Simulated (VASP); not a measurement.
# MgB2 (P6/mmm) in VASP: relaxation of cell and atoms with PBEsol

Aim: the relaxation of cell and atoms of MgB2 with PBEsol.

Everything below comes from runs of VASP 6.6.1. Logs are shortened: lines on timing, memory, paths and dates and some standing lists are left out, and cuts for length are marked.

### 1 The structure

It takes space group P6/mmm (No. 191, hexagonal). The conventional cell has a = 3.080 Å, b = 3.080 Å, c = 3.520 Å, α = 90.00°, β = 90.00°, γ = 120.00°. Mg (site symmetry 6/mmm) is surrounded by 12 B at 2.50 Å. B (site symmetry -6m2) is surrounded by 3 B at 1.78 Å.

The cell was built by a generator and needn't be a form met in nature.

### 2 Relaxation of cell and atoms, PBEsol

The input, INCAR:

```
SYSTEM = MgB2
PREC = Accurate
ENCUT = 600
EDIFF = 1E-6
ISMEAR = 1
SIGMA = 0.15
LREAL = .False.
LASPH = .True.
NELM = 80
ALGO = Normal
ISIF = 3
LWAVE = .False.
LCHARG = .False.
GGA = PS
IBRION = 2
NSW = 40
EDIFFG = -0.01
```

The input, KPOINTS:

```
regular mesh
0
Gamma
  18 18 14
  0 0 0
```

The input, POSCAR:

```
MgB2
1.0
    3.0800000000      0.0000000000      0.0000000000
   -1.5400000000      2.6673582400      0.0000000000
    0.0000000000      0.0000000000      3.5200000000
Mg B
1 2
Direct
    0.0000000000      0.0000000000      0.0000000000
    0.3333333333      0.6666666667      0.5000000000
    0.6666666667      0.3333333333      0.5000000000
```

Potentials or basis: VASP PAW PBE potentials, release 64 (Mg, B).

Launch:

```sh
cat potpaw_PBE.64/Mg/POTCAR potpaw_PBE.64/B/POTCAR > POTCAR
mpirun -np 1 vasp_std > vasp.out
```

OUTCAR:

```text
SYSTEM = MgB2
   PREC = Accurate
   ENCUT = 600
   EDIFF = 1E-6
   ISMEAR = 1
   LREAL = .False.
   LASPH = .True.
   NELM = 80
   ISIF = 3
   GGA = PS
   IBRION = 2
   NSW = 40
   EDIFFG = -0.01

 ion  position               nearest neighbor table
   1  0.000  0.000  0.000-   2 2.50   2 2.50   3 2.50   3 2.50   2 2.50   3 2.50   2 2.50   3 2.50
                             3 2.50   3 2.50   2 2.50   2 2.50
   2  0.333  0.667  0.500-   3 1.78   3 1.78   3 1.78   1 2.50   1 2.50   1 2.50   1 2.50   1 2.50
                             1 2.50
   3  0.667  0.333  0.500-   2 1.78   2 1.78   2 1.78   1 2.50   1 2.50   1 2.50   1 2.50   1 2.50
                             1 2.50

  LATTYP: Found a hexagonal cell.
 ALAT       =     3.0800000000
 C/A-ratio  =     1.1428571429

  Lattice vectors:

 A1 = (   3.0800000000,   0.0000000000,   0.0000000000)
 A2 = (  -1.5400000000,   2.6673582400,   0.0000000000)
 A3 = (   0.0000000000,   0.0000000000,   3.5200000000)

Analysis of symmetry for initial positions (statically):
=====================================================================
 Subroutine PRICEL returns:
 Original cell was already a primitive cell.

 Routine SETGRP: Setting up the symmetry group for a
 hexagonal supercell.

 Subroutine GETGRP returns: Found 24 space group operations
 (whereof 24 operations were pure point group operations)
 out of a pool of 24 trial point group operations.

The static configuration has the point symmetry D_6h.

Analysis of symmetry for dynamics (positions and initial velocities):
=====================================================================
 Subroutine PRICEL returns:
 Original cell was already a primitive cell.

 Routine SETGRP: Setting up the symmetry group for a
 hexagonal supercell.

 Subroutine GETGRP returns: Found 24 space group operations
 (whereof 24 operations were pure point group operations)
 out of a pool of 24 trial point group operations.

The dynamic configuration has the point symmetry D_6h.

 Subroutine INISYM returns: Found 24 space group operations
 (whereof 24 operations are pure point group operations),
 and found     1 'primitive' translations

----------------------------------------------------------------------------------------

                                     Primitive cell

  volume of cell :      28.9184

  direct lattice vectors                    reciprocal lattice vectors
[... 102 lines left out ...]
   EMIN   =  10.00;   EMAX   =-10.00  energy-range for DOS
   EFERMI =   0.00;   METHOD = LEGACY
   ISMEAR =     1;   SIGMA  =   0.15  broadening in eV -4-tet -1-fermi 0-gaus
   EFERMI_NEDOS =   21; number of points for ismear=-14 and -15
   IALGO  =     38    algorithm
   IMIX   =      4    mixing-type and parameters
     AMIX     =   0.40;   BMIX     =  1.00
     AMIX_MAG =   1.60;   BMIX_MAG =  1.00
  volume/ion in A,a.u.               =       9.64        65.05
  Fermi-wavevector in a.u.,A,eV,Ry     =   1.066711  2.015791 15.481680  1.137871
  Thomas-Fermi vector in A             =   2.202304
   LORBIT       =      0    0 simple, 1 ext, 2 COOP (PROOUT), +10 PAW based schemes
   GGA     = PS    functional components
   LHFCALC =     F    Hartree Fock is set to
   AEXX    =    0.0000 exact exchange contribution
   IVDW    =     0    specifies the selected vdW correction
   LEPSILON=     F    determine dielectric tensor
   LRPA    =     F    only Hartree local field effects (RPA)
 conjugate gradient relaxation of ions
 non-spin polarized calculation
 Methfessel and Paxton  Order N= 1 SIGMA  =   0.15
  energy-cutoff  :      600.00
  volume of cell :       28.92
 maximum number of plane-waves:       986
 NGX is ok and might be reduce to    28
   NGX = 13   NGY = 13   NGZ = 15

--------------------------------------- Ionic step        1  -------------------------------------------

 number of electron       8.0000000 magnetization

 Free energy of the ion-electron system (eV)
  ---------------------------------------------------
  ext. energy  EPLUGINS =         0.00000000
  ---------------------------------------------------
  free energy    TOTEN  =       -16.22214355 eV

  energy without entropy =      -16.22274624  energy(sigma->0) =      -16.22234445

------------------------ aborting loop because EDIFF is reached ----------------------------------------

  FORCE on cell =-STRESS in cart. coord.  units (eV):
  Direction    XX          YY          ZZ          XY          YZ          ZX
  --------------------------------------------------------------------------------------
  -------------------------------------------------------------------------------------
  Total       -0.4895834     -0.4895834     -0.4008418      0.0000000      0.0000000      0.0000000
  in kB      -27.1245523    -27.1245522    -22.2079683      0.0000000      0.0000000      0.0000000
  external PRESSURE =     -25.4856909 kB  Pullay stress =       0.0000000 kB
[... 98 lines left out ...]
--------------------------------------- Ionic step        4  -------------------------------------------

 number of electron       8.0000000 magnetization

 Free energy of the ion-electron system (eV)
  ---------------------------------------------------
  ext. energy  EPLUGINS =         0.00000000
  ---------------------------------------------------
  free energy    TOTEN  =       -16.22605378 eV

  energy without entropy =      -16.22664142  energy(sigma->0) =      -16.22624966

 E-fermi :   5.3353     XC(G=0): -11.0765

 val. band max:        5.3225747297   @ k =   0.1111  -0.0000   0.1429
 cond. band min:       5.3360121885   @ k =   0.0556   0.0556   0.3571
 fundamental gap:      0.0134374588
 Fermi energy:         5.3352907378

 k-point     1 :       0.0000    0.0000    0.0000
  band No.  band energies     occupation
      1      -7.1767      2.00000
      2       2.3768      2.00000
      3       5.7422     -0.00085
      4       5.7422     -0.00085
      5       7.0346     -0.00000
      6      11.7176      0.00000
      7      11.7176      0.00000
      8      13.6873      0.00000
[... 243 lines left out ...]
 k-point    24 :       0.3889    0.1111    0.0000
  band No.  band energies     occupation
      1      -3.6734      2.00000
      2      -1.7416      2.00000
      3       2.3039      2.00000
      4       5.4867     -0.05211
      5       8.7301      0.00000
      6       9.9747      0.00000
      7      10.9245      0.00000
      8      13.0805      0.00000

 [... further k-points ...]
[... 5 lines left out ...]
  --------------------------------------------------------------------------------------
  -------------------------------------------------------------------------------------
  Total        0.0109597      0.0109597     -0.0263880      0.0000000     -0.0000000     -0.0000000
  in kB        0.6175992      0.6175992     -1.4870160      0.0000000     -0.0000000     -0.0000000
  external PRESSURE =      -0.0839392 kB  Pullay stress =       0.0000000 kB
[... 18 lines left out ...]
  FREE ENERGIE OF THE ION-ELECTRON SYSTEM (eV)
  ---------------------------------------------------
  free  energy   TOTEN  =       -16.2260537832 eV

  energy  without entropy=      -16.2266414170  energy(sigma->0) =      -16.22624966

 reached required accuracy - stopping structural energy minimisation
```

OSZICAR:

```text
N       E                     dE             d eps       ncg     rms          rms(c)
DAV:   1     0.773257028985E+01    0.77326E+01   -0.42681E+03  5016   0.947E+02
DAV:   2    -0.174771968120E+02   -0.25210E+02   -0.24032E+02  6856   0.118E+02
DAV:   3    -0.178194869926E+02   -0.34229E+00   -0.34115E+00  6248   0.165E+01
[... 24 lines left out ...]
       N       E                     dE             d eps       ncg     rms          rms(c)
DAV:   1    -0.162261514443E+02   -0.24455E-03   -0.37847E-03  6608   0.474E-01    0.381E-02
DAV:   2    -0.162260668043E+02    0.84640E-04   -0.19193E-04  6416   0.880E-02    0.147E-02
DAV:   3    -0.162260540088E+02    0.12796E-04   -0.54083E-05  5920   0.410E-02    0.275E-03
DAV:   4    -0.162260537832E+02    0.22565E-06   -0.15208E-06  4496   0.987E-03
   4 F= -.16226054E+02 E0= -.16226250E+02  d E =-.146975E-03
```

CONTCAR:

```text
MgB2
   1.00000000000000
     3.0638944608438123    0.0000000000000000    0.0000000000000000
    -1.5319472304219062    2.6534104340065277   -0.0000000000000000
     0.0000000000000000    0.0000000000000000    3.4972173503594326
  Mg              B
     1     2
Direct
     1.0000000000000000    0.0000000000000000    0.0000000000000000
     0.3333333332999970    0.6666666667000030    0.5000000000000000
     0.6666666667000030    0.3333333332999970    0.5000000000000000

  0.00000000E+00  0.00000000E+00  0.00000000E+00
  0.00000000E+00  0.00000000E+00  0.00000000E+00
  0.00000000E+00  0.00000000E+00  0.00000000E+00
```

Run time: 97 s. Hardware: 1 thread of Intel Xeon Platinum 8488C (Sapphire Rapids), shared host; peak memory 0.24 GiB.

What came out:

```
Free energy                            : -16.2261 eV
Relaxed volume                         : 9.48 Å³/atom
Relaxed cell                           : a = 3.064 Å, b = 3.064 Å, c = 3.497 Å, α = 90.00°, β = 90.00°, γ = 120.00°
Space group after relaxing (to 0.05 Å) : P6/mmm (No. 191)
Energy gained by relaxing              : 1.3 meV/atom
Ionic steps                            : 4
Pressure after relaxing                : 0.0 GPa
Band gap on the k mesh                 : none (metal or under the smearing width)
```

Step by step:
| step | energy change (eV) | largest force (eV/Å) | pressure (GPa) | volume (Å³) |
| --- | --- | --- | --- | --- |
| 1 | 0.0000 | 0.0000 | -2.55 | 28.92 |
| 2 | -0.0032 | 0.0000 | 0.96 | 28.28 |
| 3 | -0.0038 | 0.0000 | -0.03 | 28.45 |
| 4 | -0.0039 | 0.0000 | -0.01 | 28.43 |

Final structure:
```
Mg B
1.0
     3.06389    0.00000    0.00000
    -1.53195    2.65341    0.00000
     0.00000    0.00000    3.49722
Mg B
1 2
Direct
  0.00000 0.00000 0.00000
  0.33333 0.66667 0.50000
  0.66667 0.33333 0.50000
```

Caveat: the PAW data sets were made with another functional, which shifts forces and pressure a little.
